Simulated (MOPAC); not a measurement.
# How the settings of MOPAC move a run on AlP

Simulated with MOPAC 23.2.5. This is a test of settings. The cell was built from a prototype and was relaxed with r2SCAN in plane waves (unnamed code). Not every such cell is a known phase. All runs are without spin polarisation.

It is hexagonal, P6_3mc (No. 186); conventional cell a = 3.867 Å, c = 6.352 Å, 20.56 Å³ an atom. Al has 4 P at 2.37–2.38 Å; P has 4 Al at 2.37–2.38 Å.

The base run uses PM7 on a cluster of 72 atoms.

```
PM7 1SCF GRADIENTS AUX(PRECISION=6) THREADS=1
crystal as a cluster of 3x3x2 conventional cells

Al 0.000000 1 2.232364 1 0.001042 1
Al 1.933284 1 1.116182 1 3.177098 1
P 0.000000 1 2.232364 1 2.381001 1
P 1.933284 1 1.116182 1 5.557057 1
Al 0.000000 1 2.232364 1 6.353155 1
Al 1.933284 1 1.116182 1 9.529211 1
P 0.000000 1 2.232364 1 8.733114 1
P 1.933284 1 1.116182 1 11.909170 1
Al -1.933284 1 5.580909 1 0.001042 1
Al 0.000000 1 4.464728 1 3.177098 1
P -1.933284 1 5.580909 1 2.381001 1
P 0.000000 1 4.464728 1 5.557057 1
Al -1.933284 1 5.580909 1 6.353155 1
Al 0.000000 1 4.464728 1 9.529211 1
P -1.933284 1 5.580909 1 8.733114 1
P 0.000000 1 4.464728 1 11.909170 1
Al -3.866567 1 8.929455 1 0.001042 1
Al -1.933284 1 7.813273 1 3.177098 1
P -3.866567 1 8.929455 1 2.381001 1
P -1.933284 1 7.813273 1 5.557057 1
Al -3.866567 1 8.929455 1 6.353155 1
Al -1.933284 1 7.813273 1 9.529211 1
P -3.866567 1 8.929455 1 8.733114 1
[... 35 lines left out ...]
P 5.799851 1 5.580909 1 2.381001 1
P 7.733135 1 4.464728 1 5.557057 1
Al 5.799851 1 5.580909 1 6.353155 1
Al 7.733135 1 4.464728 1 9.529211 1
P 5.799851 1 5.580909 1 8.733114 1
P 7.733135 1 4.464728 1 11.909170 1
Al 3.866567 1 8.929455 1 0.001042 1
Al 5.799851 1 7.813273 1 3.177098 1
P 3.866567 1 8.929455 1 2.381001 1
P 5.799851 1 7.813273 1 5.557057 1
Al 3.866567 1 8.929455 1 6.353155 1
Al 5.799851 1 7.813273 1 9.529211 1
P 3.866567 1 8.929455 1 8.733114 1
P 5.799851 1 7.813273 1 11.909170 1
Tv 11.599702 1 0.000000 1 0.000000 1
Tv -5.799851 1 10.045637 1 0.000000 1
Tv 0.000000 1 0.000000 1 12.704226 1
```

Command: `mopac run.mop`. It took 24 s on 1 thread of Arm Neoverse N1, on a shared host, peak memory 0.13 GiB.

It converged with a gap of 5.26 eV. MOPAC's gap is a Hartree-Fock orbital gap, usually far wider than a measured one, and its energy is the heat of formation.

Each further run moved one setting: method (Hamiltonian); CUTOFP (reach of the lattice sums in Å); ITRY (limit on SCF cycles); cluster (size of the cluster in conventional cells). Changes are from the base run, which isn't itself converged in every setting; energies of another Hamiltonian, functional, basis or charge aren't compared.

```tsv
setting	how it ended	gap change (eV)	energy change (meV/atom)	time (s)
method = RM1	refused	–	–	0.07
method = AM1	converged	-0.23	–	6.5
CUTOFP = 40	converged	0.01	-3.3	33
method = MNDO	converged	1.25	–	5.1
ITRY = 3 (poor on purpose)	not converged	–	–	5.5
cluster = 1x1x1 (poor on purpose)	refused	–	–	0.07
```

With method = RM1 nothing was computed: the Hamiltonian has no parameters for an element here. With ITRY = 3 the cycle ended unconverged. With cluster = 1x1x1 nothing was computed: the program stopped at its input check.

The end of the log, shortened, for method = RM1:

```
    NO.       ATOM           X           Y           Z
 DATA ARE NOT AVAILABLE FOR ELEMENT NO. 13
  P: (RM1): G.B. ROCHA, R.O. FREIRE, A.M.SIMAS, J.J.P. STEWART, J. COMP. CHEM. 27, 1101 (2006)
          SOME ELEMENTS HAVE BEEN SPECIFIED FOR WHICH
          NO PARAMETERS ARE AVAILABLE.  CALCULATION STOPPED.
          Parameters for some elements are missing
           Empirical Formula: Al36 P36  =    72 atoms
 *     Error and normal termination messages reported in this calculation     *
 * Parameters for some elements are missing                                   *
 * JOB ENDED NORMALLY                                                         *
 TOTAL JOB TIME:             0.01 SECONDS
 == MOPAC DONE ==
```
